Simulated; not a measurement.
A decomposition energy, worked out: YbF2

Computed with DFT PBE, scalar-relativistic, plane waves, PAW. All cells share a 420 eV cutoff and Γ-centred k meshes spaced about 0.3 Å⁻¹ or finer (0.25 for metals, 2π included). Spin is collinear.

The zero of energy is the elements' standard structures at the same level (F₂ as a molecule); no fitted shifts are applied.

Temperature and zero-point effects are left out. In such compounds of Yb a zero gap at this level may well be an artefact, since no Hubbard U is applied. The magnetic state reached may not be the lowest.

A trial structure of YbF2 (reached from: CdF2 type (Fm-3m); relaxed: space group Fm-3m (No. 225), a = 5.646 Å) has a formation energy of -3.653 eV/atom. At its composition the lowest mixture among the elements and 1 reference phase computed alike (others may be missing) consists of these:

```tsv
phase	source	ΔE_f (eV/atom)
Yb (solid)	element	0.000
YbF3 (Pnma)	COD	-3.583
```

Question: Write the balanced decomposition and find its energy per atom, per formula unit and per mole of formula units.

Answer: Balancing Yb and F gives 3 YbF2 → Yb + 2 YbF3. The left side holds 9 atoms, and the products take 1/9 (Yb) and 8/9 (YbF3) of them. The mixture therefore lies at 1/9 × (0.000) + 8/9 × (-3.583) = -3.185 eV/atom. The reaction energy is -3.185 − (-3.653) = 0.468 eV/atom. Times 3 atoms that is 1.404 eV per YbF2, and times 96.485 it is 135 kJ per mole of YbF2. Decomposition is uphill, so the structure is stable against the phases compared; others may be missing.
